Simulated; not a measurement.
# CuO (P6_3/mmc): a series of runs

The runs below take CuO through single point, with PBE.

Program: an electronic-structure code. These are calculated values, not measurements. Logs are shortened: lines on timing, memory, paths and dates and some standing lists are left out, and cuts for length are marked.

**1. Starting point**

It takes space group P6_3/mmc (No. 194, hexagonal). Conventional cell: a = 3.180 Å, b = 3.180 Å, c = 4.431 Å, α = 90.00°, β = 90.00°, γ = 120.00°. Cu (site symmetry -3m) is surrounded by 6 O at 2.14 Å and 2 Cu at 2.22 Å. O (site symmetry -6m2) has 6 Cu at 2.14 Å as nearest neighbours.

Measurements of this composition are mostly on another form, of space group No. 15.

**2. Single point, PBE, 9.12 Å³/atom (volume scaled by 0.94)**

File input.yaml:

```yaml
crystal:
  lattice:
    - [3.114626457, 0.0, 0.0]
    - [-1.5573132285, 2.6973456382, 0.0]
    - [0.0, 0.0, 4.34102676]
  atoms:
    - { symbol: Cu, position: [0.0, 0.0, 0.0] }
    - { symbol: Cu, position: [0.0, 0.0, 0.5] }
    - { symbol: O, position: [0.3333333333, 0.6666666667, 0.25] }
    - { symbol: O, position: [0.6666666667, 0.3333333333, 0.75] }
kpoints:
  mp_grid: { grid: [10, 10, 6] }
scf:
  occupations: { method: fermi_dirac, width: 0.05 }
hamiltonian:
  xc: pbe
  pseudopotentials: { kind: all_electron, lapw: { basis_error: 0.001 } }
output:
  forces: true
  stress: true
  eigenvalues: true
```

Potentials or basis: all-electron LAPW, scalar-relativistic.

Launch:

```
$ dft run input.yaml --threads 2 --pin off --max-ram 6144MiB --backend cpu --events-out ev --progress --plain --runs-dir out
```

The program printed:

```text
Warning: RAYON_NUM_THREADS=2 ignored (pool sized by the plan → 2); use --threads N
LAPW: plane waves up to 10.628 Å⁻¹, error target 1.0e-3 eV per atom; small_component_spin mean_spin; O in spheres of 1.015 Å, 8 of its electrons in bands, Dirac shells []; Cu in spheres of 1.085 Å, 19 of its electrons in bands, Dirac shells [] (how accurate: hamiltonian.pseudopotentials.lapw.basis_error, Limitations)
Engine: dft, x86_64-unknown-linux-gnu
Pseudopotentials: kind: all_electron
Pseudopotential: Cu, LAPW, valence charge 19, lapw/all_electron/scalar/gaussian/Cu, Koelling and Harmon's equation, gaussian nucleus
Pseudopotential: O, LAPW, valence charge 8, lapw/all_electron/scalar/gaussian/O, Koelling and Harmon's equation, gaussian nucleus
Functional definition: PBE
  parameter kappa = 0.804
  parameter beta = 0.06672455060314922
  exchange = pbe_x(kappa = kappa, mu = beta*pi^2/3)
  correlation = pbe_c(beta = beta)
Crystal: 4 atoms, lattice volume = 36.470 Å³
Basis set: ecut = 430.3571007813721 eV, 723 PW (Γ), exchange–correlation at level 2
Bands: 33, of which v1, the nominal top of the filled ones, is band 27 counted from 1 (26 counted from 0)
Symmetry: 24 space group operations
Space group: P63/mmc (ITA 194), of the structure as read, at distance tolerance 3.3e-5 Å
k-points: 56 of 600
Non-local potential: Cu, projectors of the file, none
Non-local potential: O, projectors of the file, none
Initial density: superposition of atomic densities (chi_scale 0.1, normalization cell, long waves kept (reshape's long-wave potential 0.00 eV rms))
Initial wavefunctions: plane waves of lowest kinetic energy (no species holds an atomic orbital)
Functional: x = pbe(κ = 0.804, μ = 0.2195149727645171), c = pbe(β = 0.06672455060314922)
iter 1 solved again at ethr=1.74e-2 eV; its pass at ethr=1.00e-1 eV (dr2=9.42e0 eV) is discarded
SCF iter   1: F=—  HF=-94166.357967 eV  |F-HF|=—  |Δ(HF+E_count)|=         —  Δρ=1.48e-1  dr2=9.42e0  ethr=1.74e-2  ⟨swp⟩=2.0  Hψ=11876  notcnv=0
preconditioner: auto → Kerker (q_TF=auto, 2.913 Å⁻¹)  [metal: Δε(μ)=0.013 eV  Ē_g=12.412 eV  σ=0.050 eV  W_gap=0.07  n_scr=22 (ndim 8)  ℏωp=35.9 eV  f_vac=0.003  D(μ)=7.12/eV (n_scr^D=122)]
SCF iter   2: F=—  HF=-94166.878031 eV  |F-HF|=—  |Δ(HF+E_count)|=   5.20e-1  Δρ=8.18e-2  dr2=2.54e0  ethr=1.74e-2  ⟨swp⟩=3.0  Hψ=5711  notcnv=0
SCF iter   3: F=—  HF=-94160.980004 eV  |F-HF|=—  |Δ(HF+E_count)|=    5.90e0  Δρ=2.78e-2  dr2=3.42e-1  ethr=4.71e-3  ⟨swp⟩=3.0  Hψ=5787  notcnv=0
SCF iter   4: F=—  HF=-94160.878730 eV  |F-HF|=—  |Δ(HF+E_count)|=         —  Δρ=2.00e-2  dr2=1.92e-1  ethr=6.34e-4  ⟨swp⟩=2.0  Hψ=5643  notcnv=0
the basis was enlarged: its passes take 216.6 KiB over the memory plan, 2 of 2 planned eigensolver slots
iter 5 solved again at ethr=7.40e-6 eV; its pass at ethr=3.55e-4 eV (dr2=4.00e-3 eV) is discarded
SCF iter   5: F=—  HF=-94160.868670 eV  |F-HF|=—  |Δ(HF+E_count)|=   1.01e-2  Δρ=4.59e-3  dr2=4.00e-3  ethr=7.40e-6  ⟨swp⟩=2.0  Hψ=9448  notcnv=0
SCF iter   6: F=—  HF=-94160.874101 eV  |F-HF|=—  |Δ(HF+E_count)|=   5.43e-3  Δρ=3.29e-3  dr2=5.08e-3  ethr=7.40e-6  ⟨swp⟩=3.0  Hψ=6008  notcnv=0
SCF iter   7: F=—  HF=-94160.871493 eV  |F-HF|=—  |Δ(HF+E_count)|=   2.61e-3  Δρ=7.60e-4  dr2=2.79e-4  ethr=7.40e-6  ⟨swp⟩=2.0  Hψ=5369  notcnv=0
SCF iter   8: F=—  HF=-94160.871409 eV  |F-HF|=—  |Δ(HF+E_count)|=   8.40e-5  Δρ=1.85e-4  dr2=1.08e-5  ethr=5.17e-7  ⟨swp⟩=2.0  Hψ=5370  notcnv=0
SCF iter   9: F=—  HF=-94160.871409 eV  |F-HF|=—  |Δ(HF+E_count)|=   3.35e-7  Δρ=8.78e-5  dr2=3.72e-6  ethr=2.00e-8  ⟨swp⟩=3.0  Hψ=5481  notcnv=0
SCF iter  10: F=—  HF=-94160.871408 eV  |F-HF|=—  |Δ(HF+E_count)|=   1.36e-6  Δρ=1.67e-5  dr2=1.12e-7  ethr=6.88e-9  ⟨swp⟩=2.0  Hψ=5370  notcnv=0
SCF iter  11: F=-94160.871408 eV  HF=-94160.871408 eV  |F-HF|=4.92e-8  |Δ(HF+E_count)|=   3.41e-8  Δρ=6.12e-6  dr2=1.53e-8  ethr=2.07e-10  ⟨swp⟩=3.0  Hψ=5492  notcnv=0
SCF 1 converged in 11 iterations: F = -94160.871408 eV  dr2 = 1.53e-8
SCF converged after 11 iterations
Free energy (F): -94160.871408 eV
Harris-Foulkes:  -94160.871408 eV  (|F-HF|=4.92e-8)
Internal energy: -94160.845586 eV  (E = F + TS)
E sigma→0 (E₀):  -94160.858497 eV
Entropy (-TS):   -0.025822 eV (-6.455 meV/atom)
Fermi energy:    13.777833 eV
--- Per-component energies (eV) ---
  E_band       = -2741.719712
  E_kinetic    = 95715.021500
  E_xc         = -4146.245732
  E_electrostatic = -185729.621354  (all electrons and nuclei)
  E_smearing   = -0.025822  (= −TS)
  E_closure    = 0.000000  (closes the sum)
  E_atoms      = -94142.871920  (free atoms, spherical and without spin; not in F)
  Σ components = -94160.871408   (vs F -94160.871408, Δ=0.00e0)
  Basis errors (estimates in eV, not in F): energy 2.3e-4 per atom: plane waves 1.8e-4 (9.8e-5 summed), levels above the bands 7.2e-102, relativity 3.8e-8, radial functions 4.6e-5, core shells 4.3e-9; eigenvalues (radial functions only) 1.5e-6; not estimated: angular momenta, meshes, grids; target (lapw.basis_error) 1.0e-3; muffin-tin radii O 1.015 Å, Cu 1.085 Å
--- Forces (eV/Å), atoms counted from 1 ---
  atom   1  Cu     0.00000000    -0.00000000     0.00000000
  atom   2  Cu     0.00000000    -0.00000000     0.00000000
  atom   3  O      0.00000000    -0.00000000     0.00000000
  atom   4  O      0.00000000     0.00000000    -0.00000000
  max |Σ_I F_I| component: 4.63e-18 eV/Å
--- Stress (GPa, compression-positive) ---
        1.588031      -0.000000      -0.000000
       -0.000000       1.588031       0.000000
       -0.000000       0.000000      56.658109
  P = ⅓ Tr σ = 19.9447 GPa (199.447 kbar)
--- Band table (eV; the first three rows and the last of 56) ---
  k-point 0: bands = ["-492.7714", "-492.7714", "-98.6772", "-98.6347", "-56.3066", "-56.0185", "-56.0185", "-55.9848", "-55.9848", "-55.9714", "-6.0530", "-4.2583", "6.6349", "7.9266", "7.9266", "9.1657", "10.5803", "10.5803", "10.9803", "10.9803", "11.3761", "11.3761", "11.9586", "12.2513", "12.2513", "13.6931", "14.4254", "14.4254", "15.4616", "18.8715", "25.7889", "26.2384", "26.2384"]
  k-point 1: bands = ["-492.7714", "-492.7714", "-98.6744", "-98.6375", "-56.2843", "-56.0163", "-56.0163", "-55.9940", "-55.9871", "-55.9871", "-5.9514", "-4.4039", "6.8960", "8.0388", "8.0388", "9.3301", "10.3482", "10.3482", "10.6654", "10.6654", "11.4128", "11.7218", "11.7218", "12.4182", "12.4182", "13.2875", "14.3347", "14.3347", "16.0553", "18.9544", "25.8990", "26.4300", "26.4300"]
  k-point 2: bands = ["-492.7714", "-492.7714", "-98.6666", "-98.6453", "-56.2234", "-56.0558", "-56.0101", "-56.0101", "-55.9933", "-55.9933", "-5.6633", "-4.7773", "7.6111", "8.3680", "8.3680", "9.4581", "9.5720", "9.5720", "10.7304", "10.9031", "10.9031", "11.5798", "11.5798", "12.3406", "13.0164", "13.0164", "14.0622", "14.0622", "17.1895", "18.8627", "26.5550", "27.0063", "27.0063"]
  k-point 55: bands = ["-492.7714", "-492.7714", "-98.6555", "-98.6555", "-56.1389", "-56.1389", "-56.0073", "-56.0073", "-56.0060", "-56.0060", "-4.5863", "-4.5863", "7.1081", "7.1081", "7.9948", "7.9948", "9.2214", "9.2214", "11.1599", "11.1599", "11.4101", "11.4101", "11.8823", "11.8823", "12.2046", "12.2046", "14.2288", "14.2288", "21.2612", "21.2612", "23.9919", "23.9919", "25.2799"]
```

Wall time 51 s (2 threads of AMD EPYC (Zen 3), shared host); peak memory 0.58 GiB.

What came out:

- Free energy: -94160.8714 eV
- Pressure: 19.9 GPa
- Band gap on the k mesh: none (metal or under the smearing width)

Caveat: the run has no spin polarisation; semilocal functionals often make such compounds metallic where correlation or magnetic order opens a gap, which also shifts bond lengths.

**3. Single point, PBE, 9.31 Å³/atom (volume scaled by 0.96)**

Changes to input.yaml since step 2:

```diff
@@ -2,5 +2,5 @@
   lattice:
-    - [3.114626457, 0.0, 0.0]
-    - [-1.5573132285, 2.6973456382, 0.0]
-    - [0.0, 0.0, 4.34102676]
+    - [3.1365611688, 0.0, 0.0]
+    - [-1.5682805844, 2.7163416559, 0.0]
+    - [0.0, 0.0, 4.3715983782]
   atoms:
```

Potentials or basis: all-electron LAPW, scalar-relativistic.

Launch:

```
$ dft run input.yaml --threads 2 --pin off --max-ram 6144MiB --backend cpu --events-out ev --progress --plain --runs-dir out
```

Run time: 46 s. Hardware: 2 threads of AMD EPYC (Zen 3), shared host; peak memory 0.58 GiB.

The run converged. Its results:

```
Free energy            : -94160.9554 eV
Pressure               : 14.8 GPa
Band gap on the k mesh : none (metal or under the smearing width)
```

Caveat: the run has no spin polarisation; semilocal functionals often make such compounds metallic where correlation or magnetic order opens a gap, which also shifts bond lengths.

**4. Single point, PBE, 9.51 Å³/atom (volume scaled by 0.98)**

Changes to input.yaml since step 3:

```diff
@@ -2,5 +2,5 @@
   lattice:
-    - [3.1365611688, 0.0, 0.0]
-    - [-1.5682805844, 2.7163416559, 0.0]
-    - [0.0, 0.0, 4.3715983782]
+    - [3.1581933087, 0.0, 0.0]
+    - [-1.5790966543, 2.7350756386, 0.0]
+    - [0.0, 0.0, 4.4017482853]
   atoms:
```

Launch:

```
$ dft run input.yaml --threads 2 --pin off --max-ram 6144MiB --backend cpu --events-out ev --progress --plain --runs-dir out
```

Run time: 50 s. Hardware: 2 threads of AMD EPYC (Zen 3), shared host; peak memory 0.58 GiB.

The run converged. Its results:

```yaml
Free_energy: -94161.0160 eV
Pressure: 10.3 GPa
Band_gap_on_the_k_mesh: none (metal or under the smearing width)
```

Caveat: the run has no spin polarisation; semilocal functionals often make such compounds metallic where correlation or magnetic order opens a gap, which also shifts bond lengths.

**5. Single point, PBE, 9.70 Å³/atom**

Changes to input.yaml since step 4:

```diff
@@ -2,5 +2,5 @@
   lattice:
-    - [3.1581933087, 0.0, 0.0]
-    - [-1.5790966543, 2.7350756386, 0.0]
-    - [0.0, 0.0, 4.4017482853]
+    - [3.1795331, 0.0, 0.0]
+    - [-1.58976655, 2.75355644, 0.0]
+    - [0.0, 0.0, 4.43149073]
   atoms:
```

Launch:

```
$ dft run input.yaml --threads 2 --pin off --max-ram 6144MiB --backend cpu --events-out ev --progress --plain --runs-dir out
```

Run time: 41 s. Hardware: 2 threads of AMD EPYC (Zen 3), shared host; peak memory 0.59 GiB.

Results (log left out):

- Free energy: -94161.0557 eV
- Pressure: 6.2 GPa
- Band gap on the k mesh: none (metal or under the smearing width)

Caveat: the run has no spin polarisation; semilocal functionals often make such compounds metallic where correlation or magnetic order opens a gap, which also shifts bond lengths.

**6. Single point, PBE, 9.89 Å³/atom (volume scaled by 1.02)**

Changes to input.yaml since step 5:

```diff
@@ -2,5 +2,5 @@
   lattice:
-    - [3.1795331, 0.0, 0.0]
-    - [-1.58976655, 2.75355644, 0.0]
-    - [0.0, 0.0, 4.43149073]
+    - [3.2005902243, 0.0, 0.0]
+    - [-1.6002951121, 2.7717924446, 0.0]
+    - [0.0, 0.0, 4.460839206]
   atoms:
```

Potentials or basis: all-electron LAPW, scalar-relativistic.

Launch:

```
$ dft run input.yaml --threads 2 --pin off --max-ram 6144MiB --backend cpu --events-out ev --progress --plain --runs-dir out
```

Wall time 38 s (2 threads of AMD EPYC (Zen 3), shared host); peak memory 0.59 GiB.

Results (log left out):

| Property | Result |
| --- | --- |
| Free energy | -94161.0766 eV |
| Pressure | 2.5 GPa |
| Band gap on the k mesh | none (metal or under the smearing width) |

Caveat: the run has no spin polarisation; semilocal functionals often make such compounds metallic where correlation or magnetic order opens a gap, which also shifts bond lengths.

**7. Single point, PBE, 10.09 Å³/atom (volume scaled by 1.04)**

Changes to input.yaml since step 6:

```diff
@@ -2,5 +2,5 @@
   lattice:
-    - [3.2005902243, 0.0, 0.0]
-    - [-1.6002951121, 2.7717924446, 0.0]
-    - [0.0, 0.0, 4.460839206]
+    - [3.22137386, 0.0, 0.0]
+    - [-1.61068693, 2.7897916011, 0.0]
+    - [0.0, 0.0, 4.489806506]
   atoms:
```

Launch:

```
$ dft run input.yaml --threads 2 --pin off --max-ram 6144MiB --backend cpu --events-out ev --progress --plain --runs-dir out
```

Run time: 42 s. Hardware: 2 threads of AMD EPYC (Zen 3), shared host; peak memory 0.6 GiB.

The run converged. Its results:

```yaml
Free_energy: -94161.0808 eV
Pressure: -0.7 GPa
Band_gap_on_the_k_mesh: none (metal or under the smearing width)
```

Caveat: the run has no spin polarisation; semilocal functionals often make such compounds metallic where correlation or magnetic order opens a gap, which also shifts bond lengths.

**8. Single point, PBE, 10.28 Å³/atom (volume scaled by 1.06)**

Changes to input.yaml since step 7:

```diff
@@ -2,5 +2,5 @@
   lattice:
-    - [3.22137386, 0.0, 0.0]
-    - [-1.61068693, 2.7897916011, 0.0]
-    - [0.0, 0.0, 4.489806506]
+    - [3.2418927181, 0.0, 0.0]
+    - [-1.620946359, 2.8075614535, 0.0]
+    - [0.0, 0.0, 4.5184047708]
   atoms:
```

Launch:

```
$ dft run input.yaml --threads 2 --pin off --max-ram 6144MiB --backend cpu --events-out ev --progress --plain --runs-dir out
```

Wall time 36 s (2 threads of AMD EPYC (Zen 3), shared host); peak memory 0.58 GiB.

The run converged. Its results:

| Item | Value |
| --- | --- |
| Free energy | -94161.0700 eV |
| Pressure | -3.7 GPa |
| Band gap on the k mesh | none (metal or under the smearing width) |

Caveat: the run has no spin polarisation; semilocal functionals often make such compounds metallic where correlation or magnetic order opens a gap, which also shifts bond lengths.

**9. The reference run**

An earlier run on the cell as given: functional PBE; potentials or basis all-electron LAPW, scalar-relativistic; cutoff 411 eV (chosen from the basis error); basis error allowed 0.001 eV/atom; k mesh 10 × 10 × 6; occupations fermi-dirac, width 0.05 eV; no spin polarisation.

- Pressure: 6.2 GPa
- Band gap on the k mesh: none (metal or under the smearing width)
- Loewdin charges: Cu +1.01; O -0.89 e
